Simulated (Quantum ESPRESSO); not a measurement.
A run of Quantum ESPRESSO 7.5:

pw.in

```
&CONTROL
  calculation = 'scf'
  prefix = 'pwscf'
  outdir = './tmp'
  pseudo_dir = './pseudo'
  tprnfor = .true.
  tstress = .true.
  disk_io = 'nowf'
/
&SYSTEM
  ibrav = 0
  nat = 2
  ntyp = 2
  ecutwfc = 70
  ecutrho = 560
  nbnd = 16
  occupations = 'smearing'
  smearing = 'fd'
  degauss = 0.00367493
/
&ELECTRONS
  conv_thr = 4d-10
  electron_maxstep = 120
  mixing_beta = 0.5
/
ATOMIC_SPECIES
Ga    69.7230 Ga.pbe-dn-kjpaw_psl.1.0.0.UPF
F     18.9984 f_pbe_v1.4.uspp.F.UPF
CELL_PARAMETERS angstrom
   2.8876551000    0.0000000000    0.0000000000
   0.0000000000    2.8876551000    0.0000000000
   0.0000000000    0.0000000000    3.9161309000
ATOMIC_POSITIONS crystal
Ga     0.0000000000    0.0000000000    0.0000000000
F      0.5000000000    0.5000000000    0.5000000000
K_POINTS automatic
9 9 7 0 0 0
```

Potentials or basis: SSSP 1.3 efficiency PBE.

Run with:

```sh
$ OMP_NUM_THREADS=1 pw.x -in pw.in > pw.out
```

Hardware: 1 thread of Intel(R) Xeon(R) Platinum 8488C (Sapphire Rapids), on a shared host.

Problem. Estimate the wall time of this run.

Solution. Wall time 33 s on 1 thread of Intel(R) Xeon(R) Platinum 8488C (Sapphire Rapids) (shared host), peak memory 0.26 GiB. Counts: scf iterations 13, k pools 1, bands 16, k points 60, g dense 49351.
